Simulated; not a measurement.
# Si started on an Al site and an O vacancy in spinel ZnAl2O4, 55 atoms, charge 0, part 2 of 2

unnamed code, PAW. Earlier steps stand in the parts before.

**3. HSE06 single point**

Contents of in.yaml:

```yaml
crystal:
  lattice:
    - [8.090807, 0.000000, 0.000000]
    - [0.000000, 8.090807, 0.000000]
    - [0.000000, 0.000000, 8.090807]
  atoms:
    - { symbol: Zn, position: [0.873096, 0.374504, 0.374189] }
    - { symbol: Zn, position: [0.374648, 0.872954, 0.374172] }
    - { symbol: Zn, position: [0.376347, 0.376234, 0.880658] }
    - { symbol: Zn, position: [0.125834, 0.125685, 0.125622] }
    - { symbol: Zn, position: [0.875103, 0.874943, 0.874877] }
    - { symbol: Zn, position: [0.582419, 0.582296, 0.159777], spin: 0.111 }
    - { symbol: Zn, position: [0.626289, 0.125928, 0.626361] }
    - { symbol: Zn, position: [0.126055, 0.626173, 0.626359] }
    - { symbol: Al, position: [0.501589, 0.994368, 0.001437] }
    - { symbol: Al, position: [0.751122, 0.248453, 0.999206] }
    - { symbol: Al, position: [0.748916, 0.994596, 0.249568] }
    - { symbol: Al, position: [0.994522, 0.501437, 0.001425] }
    - { symbol: Al, position: [0.248581, 0.750981, 0.999221] }
    - { symbol: Al, position: [0.001832, 0.001669, 0.499106] }
    - { symbol: Al, position: [0.252869, 0.252708, 0.499878] }
    - { symbol: Al, position: [0.250142, 0.502660, 0.243395], spin: 0.111 }
    - { symbol: Al, position: [0.502813, 0.250041, 0.243382], spin: 0.111 }
    - { symbol: Al, position: [0.752053, 0.751945, 0.500545] }
    - { symbol: Al, position: [0.251716, 0.001849, 0.750050] }
    - { symbol: Al, position: [0.750938, 0.500492, 0.755492] }
    - { symbol: Al, position: [0.994725, 0.748754, 0.249590] }
    - { symbol: Al, position: [0.002014, 0.251554, 0.750046] }
    - { symbol: Al, position: [0.500659, 0.750753, 0.755545] }
    - { symbol: O, position: [0.513312, 0.014830, 0.238360] }
    - { symbol: O, position: [0.736521, 0.234594, 0.235697] }
    - { symbol: O, position: [0.515728, 0.229219, 0.009428] }
    - { symbol: O, position: [0.737270, 0.011997, 0.015115] }
    - { symbol: O, position: [0.014970, 0.513169, 0.238368] }
    - { symbol: O, position: [0.234746, 0.736363, 0.235714] }
    - { symbol: O, position: [0.012137, 0.737107, 0.015126] }
    - { symbol: O, position: [0.229377, 0.515585, 0.009445] }
    - { symbol: O, position: [0.015679, 0.015514, 0.734877] }
    - { symbol: O, position: [0.239178, 0.239025, 0.734352] }
    - { symbol: O, position: [0.017648, 0.239643, 0.512483] }
    - { symbol: O, position: [0.239802, 0.017483, 0.512479] }
    - { symbol: O, position: [0.269806, 0.269652, 0.263994] }
    - { symbol: O, position: [0.493041, 0.277663, 0.483219], spin: 0.111 }
    - { symbol: O, position: [0.277791, 0.492881, 0.483235], spin: 0.111 }
    - { symbol: O, position: [0.510997, 0.510845, 0.722894], spin: 0.111 }
    - { symbol: O, position: [0.735281, 0.735121, 0.736978] }
    - { symbol: O, position: [0.513342, 0.735072, 0.518383], spin: 0.111 }
    - { symbol: O, position: [0.735207, 0.513216, 0.518361], spin: 0.111 }
    - { symbol: O, position: [0.759119, 0.758983, 0.266567] }
    - { symbol: O, position: [0.985961, 0.985814, 0.264343] }
    - { symbol: O, position: [0.987315, 0.764403, 0.486855] }
    - { symbol: O, position: [0.764561, 0.987189, 0.486848] }
    - { symbol: O, position: [0.765654, 0.264207, 0.763392] }
    - { symbol: O, position: [0.985650, 0.487144, 0.763832] }
    - { symbol: O, position: [0.986823, 0.263815, 0.986162] }
    - { symbol: O, position: [0.759923, 0.485022, 0.989315] }
    - { symbol: O, position: [0.264355, 0.765493, 0.763403] }
    - { symbol: O, position: [0.487296, 0.985481, 0.763843] }
    - { symbol: O, position: [0.485172, 0.759769, 0.989335] }
    - { symbol: O, position: [0.263973, 0.986678, 0.986160] }
    - { symbol: Si, position: [0.506448, 0.506317, 0.498695], spin: 0.111 }
  symmetry: { detect: false }
kpoints:
  mp_grid: { grid: [1, 1, 1], shift: [0.25, 0.25, 0.25] }
hamiltonian:
  xc: hse06
magnetization:
  spin_polarized: true
scf:
  occupations: { method: fermi_dirac, width: 0.01 }
output:
  forces: true
  eigenvalues: true
  populations: true
  eigenstates: { kpoints: [[0.25, 0.25, 0.25]], e_range: [-6.0, 6.0], localisation: true }
```

Started as:

```bash
$ dft run in.yaml --threads 8 --pin off --max-ram 13300MiB --runs-dir r --events-out ev --progress --plain
```

What it wrote:

```text
Pseudopotentials: kind: paw
Functional definition: HSE06
  parameter a = 0.25
  parameter omega = 0.11/bohr
  exchange = pbe_x - a*pbe_x_sr(omega) + a*exact_x_sr(omega)
  correlation = pbe_c
Crystal: 55 atoms, lattice volume = 529.634 Å³
Basis set: ecut = 420 eV, 10395 PW (Γ), exchange–correlation on 120×120×120 points (8 copies of the dense FFT grid, shifted against one another)
Bands: 221, of which v1, the nominal top of the filled ones, is band 166 counted from 1 (165 counted from 0)
Symmetry: 1 space group operations
k-points: 1
Non-local potential: Zn, projectors of the file, l = 0: 2, l = 1: 2, l = 2: 3, l = 3: 1
Non-local potential: Al, projectors of the file, l = 0: 2, l = 1: 2, l = 2: 1
Non-local potential: O, projectors of the file, l = 0: 2, l = 1: 2, l = 2: 1
Non-local potential: Si, projectors of the file, l = 0: 2, l = 1: 2, l = 2: 2
PAW form: soft (Blöchl's): semilocal exchange-correlation on the pseudo side does not see the compensation charge
PAW frozen core: Zn, regenerated for the run's functional, and the local potential with it (the file was generated under x = pbe(κ = 0.804, μ = 0.2195149727645171), c = pbe(β = 0.06672455060314922))
PAW frozen core: Al, regenerated for the run's functional, and the local potential with it (the file was generated under x = pbe(κ = 0.804, μ = 0.2195149727645171), c = pbe(β = 0.06672455060314922))
PAW frozen core: O, regenerated for the run's functional, and the local potential with it (the file was generated under x = pbe(κ = 0.804, μ = 0.2195149727645171), c = pbe(β = 0.06672455060314922))
PAW frozen core: Si, regenerated for the run's functional, and the local potential with it (the file was generated under x = pbe(κ = 0.804, μ = 0.2195149727645171), c = pbe(β = 0.06672455060314922))
PAW one-centre angular grid: Zn, 590 points (default); XC on 64 Gauss nodes
PAW one-centre angular grid: Al, 110 points (default); XC on 64 Gauss nodes
PAW one-centre angular grid: O, 110 points (default); XC on 96 Gauss nodes
PAW one-centre angular grid: Si, 110 points (default); XC on 64 Gauss nodes
Initial density: superposition of atomic densities (chi_scale 0.1, normalization cell, long waves kept (reshape's long-wave potential 0.43 eV rms))
Starting moments: Σ|m| = 0.999 μB on 9 of 55 sites
Initial wavefunctions: pseudopotential atomic-orbital guess
Functional: x = pbe(κ = 0.804, μ = 0.2195149727645171), c = pbe(β = 0.06672455060314922), warm-up for x = pbe(κ = 0.804, μ = 0.2195149727645171) + 0.25 (exact − pbe) at short range (hse, ω = 0.20786987370883472 Å⁻¹), c = pbe(β = 0.06672455060314922); HSE06 as pw.x's `hse` composes it (authors' and Libxc's form: `xc: wpbeh`)
iter 1 solved again at ethr=1.82e-2 eV; its pass at ethr=1.00e-1 eV (dr2=6.04e1 eV) is discarded
SCF iter   1: F=—  HF=-52920.890635 eV  |F-HF|=—  |Δ(HF+E_count)|=         —  Δρ=6.07e-2 (↑5.95e-2 ↓6.07e-2)  dr2=6.03e1  dr2_m=9.31e-2  M=0.957 μB ∫|m|=0.985 μB  β_m=0.30  ethr=1.82e-2  ⟨swp⟩=2.0  Hψ=2400  notcnv=0
preconditioner: auto → none  [insulator: Δε(μ)=0.076 eV  Ē_g=16.966 eV  σ=0.010 eV  W_gap=0.96  n_scr=146 (ndim 8)  ℏωp=29.4 eV  f_vac=0.000  D(μ)=4.22/eV (n_scr^D=18)]
SCF iter   2: F=—  HF=-52902.264884 eV  |F-HF|=—  |Δ(HF+E_count)|=    1.86e1  Δρ=2.70e-2 (↑2.61e-2 ↓2.70e-2)  dr2=1.02e1  dr2_m=4.89e-2  M=1.000 μB ∫|m|=1.034 μB  β_m=0.30  ethr=1.82e-2  ⟨swp⟩=4.0  Hψ=959  notcnv=0
SCF iter   3: F=—  HF=-52900.846569 eV  |F-HF|=—  |Δ(HF+E_count)|=    1.42e0  Δρ=1.17e-2 (↑1.15e-2 ↓1.17e-2)  dr2=1.13e0  dr2_m=2.12e-2  M=1.000 μB ∫|m|=1.027 μB  β_m=0.30  ethr=3.07e-3  ⟨swp⟩=7.0  Hψ=1372  notcnv=0
SCF iter   4: F=—  HF=-52900.666881 eV  |F-HF|=—  |Δ(HF+E_count)|=   1.80e-1  Δρ=6.41e-3 (↑6.03e-3 ↓6.41e-3)  dr2=4.08e-1  dr2_m=1.38e-2  M=1.000 μB ∫|m|=1.034 μB  β_m=0.30  ethr=3.42e-4  ⟨swp⟩=6.5  Hψ=1361  notcnv=0  defer=1
iter 5 solved again at ethr=7.43e-6 eV; its pass at ethr=1.23e-4 eV (dr2=2.46e-2 eV) is discarded
SCF iter   5: F=—  HF=-52900.738957 eV  |F-HF|=—  |Δ(HF+E_count)|=   7.21e-2  Δρ=1.82e-3 (↑1.82e-3 ↓1.61e-3)  dr2=2.56e-2  dr2_m=6.97e-3  M=1.000 μB ∫|m|=1.038 μB  β_m=0.30  ethr=7.43e-6  ⟨swp⟩=8.5  Hψ=2196  notcnv=0  defer=2
SCF iter   6: F=—  HF=-52900.747688 eV  |F-HF|=—  |Δ(HF+E_count)|=   8.73e-3  Δρ=1.62e-3 (↑1.62e-3 ↓1.39e-3)  dr2=1.58e-2  dr2_m=4.19e-3  M=1.000 μB ∫|m|=1.043 μB  β_m=0.30  ethr=7.43e-6  ⟨swp⟩=5.0  Hψ=1272  notcnv=0
SCF iter   7: F=—  HF=-52900.756766 eV  |F-HF|=—  |Δ(HF+E_count)|=   9.08e-3  Δρ=8.28e-4 (↑8.28e-4 ↓7.31e-4)  dr2=1.44e-3  dr2_m=2.38e-3  M=1.000 μB ∫|m|=1.047 μB  β_m=0.30  ethr=4.79e-6  ⟨swp⟩=6.0  Hψ=1090  notcnv=0  defer=1
Mixer restart at iter 7: flushing history
spin-set hold released at iteration 7 (site moments contracting): the magnetisation degrees of freedom join the quasi-Newton model from the next iteration; the mixer history was flushed
[... 4 lines left out ...]
SCF 1 stopped early in 11 iterations: F = -52900.762155 eV  dr2 = 6.31e-6
Initial density: handed on by an earlier stage of this run
Starting moments: Σ|m| = 0.999 μB on 9 of 55 sites; this step starts from the density that it was given
Initial wavefunctions: those handed on with the density
Functional: x = pbe(κ = 0.804, μ = 0.2195149727645171) + 0.25 (exact − pbe) at short range (hse, ω = 0.20786987370883472 Å⁻¹), c = pbe(β = 0.06672455060314922); HSE06 as pw.x's `hse` composes it (authors' and Libxc's form: `xc: wpbeh`)
Exchange kernel: α = 0.2500, screened, ω = 0.2079 Å⁻¹, Wigner–Seitz truncation, v(0) = 785.7326 eV·Å³, q-mesh 1×1×1, nearest image of the exchange supercell L = 8.09 Å, pair-density grid 40×40×40, without the augmentation charges, whose exchange is taken in its separable form (sized by the pseudopotential files, 54×54×54 at the most)
Frozen-core exchange: fock
[... 1 line left out ...]
preconditioner: auto → none  [insulator: Δε(μ)=1.121 eV  Ē_g=18.347 eV  σ=0.010 eV  W_gap=1.00  n_scr=146 (ndim 8)  ℏωp=29.4 eV  f_vac=0.001  D(μ)=0.00/eV (n_scr^D=0)]
[... 4 lines left out ...]
SCF iter   6: F=-52905.304102 eV  HF=-52905.304148 eV  |F-HF|=4.63e-5  |Δ(HF+E_count)|=   4.68e-4  Δρ=7.91e-5 (↑7.91e-5 ↓7.17e-5)  dr2=4.97e-5  dr2_m=6.76e-6  M=1.000 μB ∫|m|=1.111 μB  ethr=1.91e-8  ⟨swp⟩=4.5  Hψ=1398  notcnv=0
SCF 2 stopped early in 6 iterations: F = -52905.304102 eV  dr2 = 4.97e-5
  Residual-converged pass: ⟨swp⟩=3.0  Hψ=1065  notcnv=0  max |occ|·‖R‖ = 5.1e-6 eV (tolerance 6.7e-6 eV)  dr2=4.97e-5  dr2_m=6.76e-6  dr2_onsite=2.59e-5  max |Δocc| = 0.0e0
hybrid outer 1: dexx = +1.851e-1 eV, tail = 5.04e-4 eV
SCF iter   1: F=—  HF=-52905.299094 eV  |F-HF|=—  |Δ(HF+E_count)|=         —  Δρ=4.32e-5 (↑3.96e-5 ↓4.32e-5)  dr2=2.32e-5  dr2_m=1.28e-6  M=1.000 μB ∫|m|=1.112 μB  β_m=0.30  ethr=7.62e-7  ⟨swp⟩=8.0  Hψ=1062  notcnv=0
preconditioner: auto → none  [insulator: Δε(μ)=1.271 eV  Ē_g=18.235 eV  σ=0.010 eV  W_gap=1.00  n_scr=146 (ndim 8)  ℏωp=29.4 eV  f_vac=0.001  D(μ)=0.00/eV (n_scr^D=0)]
SCF iter   2: F=—  HF=-52905.299112 eV  |F-HF|=—  |Δ(HF+E_count)|=   1.74e-5  Δρ=3.50e-5 (↑3.17e-5 ↓3.50e-5)  dr2=1.12e-5  dr2_m=8.63e-7  M=1.000 μB ∫|m|=1.112 μB  β_m=0.51  ethr=6.31e-9  ⟨swp⟩=5.5  Hψ=1195  notcnv=0
SCF iter   3: F=—  HF=-52905.299113 eV  |F-HF|=—  |Δ(HF+E_count)|=   7.51e-7  Δρ=1.09e-5 (↑1.09e-5 ↓9.09e-6)  dr2=1.04e-6  dr2_m=1.69e-7  M=1.000 μB ∫|m|=1.112 μB  β_m=0.54  ethr=3.38e-9  ⟨swp⟩=6.0  Hψ=1053  notcnv=0
SCF iter   4: F=—  HF=-52905.299112 eV  |F-HF|=—  |Δ(HF+E_count)|=   3.21e-7  Δρ=6.23e-6 (↑5.39e-6 ↓6.23e-6)  dr2=2.38e-7  dr2_m=7.34e-8  M=1.000 μB ∫|m|=1.112 μB  β_m=0.54  ethr=2.73e-10  ⟨swp⟩=7.0  Hψ=1319  notcnv=0
SCF iter   5: F=—  HF=-52905.299112 eV  |F-HF|=—  |Δ(HF+E_count)|=   8.98e-8  Δρ=3.02e-6 (↑2.82e-6 ↓3.02e-6)  dr2=6.00e-8  dr2_m=2.29e-8  M=1.000 μB ∫|m|=1.112 μB  β_m=0.60  ethr=6.99e-11  ⟨swp⟩=7.5  Hψ=986  notcnv=0  defer=1
SCF iter   6: F=—  HF=-52905.299112 eV  |F-HF|=—  |Δ(HF+E_count)|=   3.61e-8  Δρ=1.14e-6 (↑1.14e-6 ↓9.77e-7)  dr2=3.73e-9  dr2_m=4.15e-9  M=1.000 μB ∫|m|=1.112 μB  β_m=0.68  ethr=1.76e-11  ⟨swp⟩=8.0  Hψ=1204  notcnv=0  defer=1
SCF iter   7: F=—  HF=-52905.299112 eV  |F-HF|=—  |Δ(HF+E_count)|=   8.24e-9  Δρ=5.16e-7 (↑5.16e-7 ↓3.71e-7)  dr2=1.63e-9  dr2_m=7.22e-10  M=1.000 μB ∫|m|=1.112 μB  β_m=0.70  ethr=2.55e-12 (applied; sched 1.01e-12)  ⟨swp⟩=8.0  Hψ=1081  notcnv=0
SCF iter   8: F=—  HF=-52905.299112 eV  |F-HF|=—  |Δ(HF+E_count)|=   1.26e-9  Δρ=1.85e-7 (↑1.68e-7 ↓1.85e-7)  dr2=3.90e-10  dr2_m=6.15e-11  M=1.000 μB ∫|m|=1.112 μB  β_m=0.65  ethr=1.90e-12 (applied; sched 1.00e-12)  ⟨swp⟩=6.0  Hψ=815  notcnv=0
SCF iter   9: F=-52905.299112 eV  HF=-52905.299112 eV  |F-HF|=2.18e-11  |Δ(HF+E_count)|=  7.28e-12  Δρ=6.57e-8 (↑6.57e-8 ↓4.72e-8)  dr2=3.28e-11  dr2_m=5.42e-12  M=1.000 μB ∫|m|=1.112 μB  ethr=1.80e-12 (applied; sched 1.00e-12)  ⟨swp⟩=6.0  Hψ=786  notcnv=0
SCF 3 converged in 9 iterations: F = -52905.299112 eV  dr2 = 3.28e-11
  Residual-converged pass: ⟨swp⟩=3.0  Hψ=809  notcnv=0  max |occ|·‖R‖ = 2.5e-7 eV (tolerance 2.7e-7 eV)  dr2=3.22e-11  dr2_m=6.06e-12  dr2_onsite=6.57e-12  max |Δocc| = 0.0e0
[... from here the SCF cycle lines were not kept, up to the last twenty ...]
hybrid outer 2: dexx = +1.525e-5 eV, tail = 8.93e-8 eV, Δε = 3.65e-3 eV (about 6.04e-5 eV left of the loop's levels), ΔF = 8.17e-3 eV/Å (tail 9.14e-4)
NSCF: frozen V_eff on 1 k-points
this state was not tested for a lower state beside it, because the functional holds exact exchange (a hybrid, or Hartree-Fock), whose exchange loop this test does not read (fock_operator); the stability check (scf.self_checks: high) cannot read this state: a pseudopotential is PAW: the check reads norm-conserving sets alone
hybrid SCF converged: 2 outer / 15 inner (+11 warm-up), last move |dexx| = 1.52e-5 eV, tail = 8.93e-8 eV
Magnetization: 1.0000 μB (166.0000 up, 165.0000 down)
Absolute magnetization: 1.1211 μB (∫|ρ↑−ρ↓|, with the PAW one-centre terms)
Spin contamination: 0.0072 ħ² per cell (⟨S²⟩ above its minimum at these occupations)
Per-site moments (μB) at R_I (Å): [(0.00046069318316573256, 0.7996508201183826), (0.0004600331485599521, 0.7996000868002677), (0.0042478533003355405, 0.8010244729758139), (0.0013228592564975318, 0.8027474074359604), (0.0004960499491348462, 0.7999244104914853), (0.02747379966993077, 0.8830343440831044), (0.00109529849175768, 0.7990488955779479), (0.0010942886081665118, 0.7990268027572327), (0.00245 [...]
Free energy (F): -52905.299111 eV
Harris-Foulkes:  -52905.299111 eV  (|F-HF|=2.18e-11)
Internal energy: -52905.299111 eV  (E = F + TS)
E sigma→0 (E₀):  -52905.299111 eV
Fermi energy:    12.199807 eV
--- Per-component energies (eV) ---
  E_band       = -93.918752
  E_kinetic    = 7048.196585
  E_local      = -24576.708891  (includes V_loc(G=0)·N_el)
  E_nonlocal   = 6593.679110
  E_hartree    = 9932.754249
  E_xc         = -3266.582832
  E_vxc        = -3090.428887  (∫ρ·V_xc dr)
  E_exx        = -1017.235805  (= α·E_x^exact, valence–valence)
  E_paw        = -26917.640813  (= ΣΔE_a)
  E_vpaw       = -3899.764647  (= ΣTr[D̂ρ^β])
  E_aug_tail   = 0.074249  (compensation charges beyond the density's cutoff)
  E_ewald      = -20705.401999
  E_core_change = 3.567041  (= ΣΔE_core)
  E_smearing   = -0.000000  (= −TS)
  E_closure    = -0.000005  (closes the sum)
  Σ components = -52905.299111   (vs F -52905.299111, Δ=0.00e0)
--- Forces (eV/Å), atoms counted from 1 ---
  atom   1  Zn    -0.05302632     0.03561012     0.00457804
  atom   2  Zn     0.03746421    -0.05314062     0.00545338
  atom   3  Zn     0.05450129     0.05065422     0.09306827
  atom   4  Zn     0.02091160     0.02065532     0.03342150
  atom   5  Zn    -0.03739810    -0.03652298     0.03698326
  atom   6  Zn    -0.09057570    -0.09196960    -0.01348609
  atom   7  Zn    -0.05104985     0.03829999    -0.04328045
  atom   8  Zn     0.04055439    -0.05280234    -0.04324363
  atom   9  Al     0.01742605     0.01289912    -0.00690032
  atom  10  Al    -0.07030165     0.05804800     0.04316491
  atom  11  Al    -0.02698588    -0.00173106    -0.01941901
  atom  12  Al     0.01048574     0.01693942    -0.00630691
  atom  13  Al     0.05940225    -0.06988607     0.04265476
  atom  14  Al    -0.00755822    -0.00590291    -0.00967951
  atom  15  Al     0.06387461     0.06475804    -0.04014693
  atom  16  Al     0.11939191    -0.02517930    -0.05372217
  atom  17  Al    -0.02440849     0.11606839    -0.05569072
  atom  18  Al    -0.07990813    -0.08091879    -0.04163987
  atom  19  Al     0.02878404    -0.01518096     0.00553902
  atom  20  Al     0.02730228     0.00887774    -0.02420897
  atom  21  Al    -0.00169873    -0.02546161    -0.02112079
  atom  22  Al    -0.01561964     0.02836932     0.00589465
  atom  23  Al     0.00737252     0.02983375    -0.02872125
  atom  24  O      0.11848799     0.10342652    -0.11322060
  atom  25  O     -0.08412181    -0.14129894    -0.11996359
  atom  26  O      0.11684976    -0.29983637     0.00372226
  atom  27  O     -0.08540717     0.10921960     0.10151302
  atom  28  O      0.10267180     0.11711434    -0.11349396
  atom  29  O     -0.14358734    -0.08415627    -0.12139619
  atom  30  O      0.11020272    -0.08456905     0.10172710
  atom  31  O     -0.30254146     0.11732844     0.00430112
  atom  32  O      0.11669070     0.11688668    -0.11563987
  atom  33  O     -0.12887355    -0.12978181    -0.10186662
  atom  34  O      0.11059256    -0.13018958     0.12578979
  atom  35  O     -0.13081883     0.11195226     0.12691545
  atom  36  O     -0.02560088    -0.02426311     0.13432702
  atom  37  O     -0.14611423    -0.08260800     0.03071935
  atom  38  O     -0.08224905    -0.14539503     0.02984131
  atom  39  O      0.08842026     0.08804682    -0.18223649
  atom  40  O     -0.09593632    -0.09554067    -0.10349510
  atom  41  O      0.12966845     0.07129106     0.32592842
  atom  42  O      0.07178127     0.12847129     0.32614984
  atom  43  O      0.19507037     0.19512739     0.13790207
  atom  44  O     -0.10139960    -0.10287396     0.11610489
  atom  45  O     -0.11856208     0.12680358    -0.08918719
  atom  46  O      0.12503758    -0.11860318    -0.08783375
  atom  47  O      0.12843259     0.08495731     0.11512041
  atom  48  O     -0.10349440    -0.11850166     0.09544923
  atom  49  O     -0.10245740     0.08013811    -0.12277454
  atom  50  O      0.26567018    -0.14888768    -0.22271594
  atom  51  O      0.08530166     0.12832539     0.11684631
  atom  52  O     -0.11753908    -0.10309001     0.09500342
  atom  53  O     -0.14951923     0.26512268    -0.22199785
  atom  54  O      0.07848989    -0.10390216    -0.12152023
  atom  55  Si     0.04532530     0.04640214    -0.01282477
  max |Σ_I F_I| component: 5.89e-4 eV/Å
--- Band table (eV) ---
  k-point 0 ↑: bands = [... 153 lower levels ..., "5.3629", "5.3756", "5.3964", "5.4004", "5.5290", "5.5355", "5.6080", "5.6843", "5.7905", "5.8728", "5.9224", "7.7480", "11.5637", "13.1768", "13.6756", "14.0272", "14.5190", "14.7105", "14.8589", "15.0434", "15.3139", "15.3908", "16.0082", "16.2069", ... 44 higher levels ...]
[... 1 line left out ...]
--- Löwdin populations: 55 sites ---
  site symbol       q [e]    m [muB]
     0     Zn     10.4510     0.0045
     1     Zn     10.4510     0.0046
     2     Zn     10.4648     0.0233
     3     Zn     10.4524     0.0070
     4     Zn     10.4445     0.0042
     5     Zn     10.7138     0.0180
     6     Zn     10.4543     0.0048
     7     Zn     10.4542     0.0048
     8     Al      1.7493     0.0086
     9     Al      1.7514     0.0037
    10     Al      1.7418     0.0033
    11     Al      1.7493     0.0086
    12     Al      1.7514     0.0037
    13     Al      1.7479     0.0016
    14     Al      1.7507     0.0069
    15     Al      1.9925     0.0699
    16     Al      1.9928     0.0701
    17     Al      1.7542     0.0023
    18     Al      1.7425     0.0022
    19     Al      1.7528     0.0119
    20     Al      1.7417     0.0033
    21     Al      1.7425     0.0022
    22     Al      1.7527     0.0119
    23      O      6.9378     0.0015
    24      O      6.9371     0.0017
    25      O      6.9389     0.0250
    26      O      6.9334     0.0019
    27      O      6.9378     0.0015
    28      O      6.9371     0.0017
    29      O      6.9334     0.0019
    30      O      6.9389     0.0250
    31      O      6.9305     0.0008
    32      O      6.9362     0.0024
    33      O      6.9353     0.0015
    34      O      6.9353     0.0015
    35      O      6.9313     0.0133
    36      O      6.8860     0.0260
    37      O      6.8860     0.0260
    38      O      6.8843     0.0032
    39      O      6.9319     0.0019
    40      O      6.8957     0.0381
    41      O      6.8957     0.0380
    42      O      6.9203    -0.0010
    43      O      6.9325     0.0013
    44      O      6.9363     0.0014
    45      O      6.9362     0.0014
    46      O      6.9395     0.0019
    47      O      6.9344     0.0049
    48      O      6.9353     0.0016
    49      O      6.9177     0.0105
    50      O      6.9395     0.0019
    51      O      6.9344     0.0049
    52      O      6.9177     0.0105
    53      O      6.9353     0.0016
    54     Si      2.8093     0.3695
  spilling = 0.008668 (of n_electrons = 331.000000)
```

Wall time 4.8 min (8 threads of Arm Neoverse-V1, shared host); peak memory 2.6 GiB.

Spacing of the frontier levels at the single k point (¼, ¼, ¼): 1.27 eV (11.564 to 12.836 eV).

The states next to the gap (eigenstates.tsv), from the top filled level:

```
level (eV)  spin  filling  atoms sharing it  main element  its share  largest atom
      0.00    up     1.00              10.0             O       0.40   Si55 (0.24)
      1.27  down     0.00              33.9             O       0.50             –
      1.61    up     0.00              38.2             O       0.53             –
```

On these atoms HSE06 leaves forces up to 0.38 eV/Å (on O50), as they were relaxed at another level of theory (and may have been on other k points).

Largest Löwdin moments: Si55 +0.37, Al17 +0.07, Al16 +0.07, O41 +0.04, O42 +0.04, O37 +0.03.

**4. Outcome**

What follows sums up all 2 parts.

```
             level                     time  top filled to lowest empty (eV)  moment (μB)
PBEsol, relaxation     70 s (8 CPU threads)                             0.35         1.00
             HSE06  4.8 min (8 CPU threads)                             1.27         1.00
```

| quantity | value |
| --- | --- |
| relaxation | 7 recorded steps, 1.35 eV gained |
| largest shift | 0.58 Å (Zn6) |
| largest local moment | +0.37 μB on Si |

**What this shows.** Relaxation gains 1.35 eV, with shifts up to 0.58 Å (Zn6). At the same k points, PBEsol gives a spacing 0.93 eV smaller than the 1.27 eV of HSE06. In a defect cell this spacing can involve defect levels, so it need not be the gap.
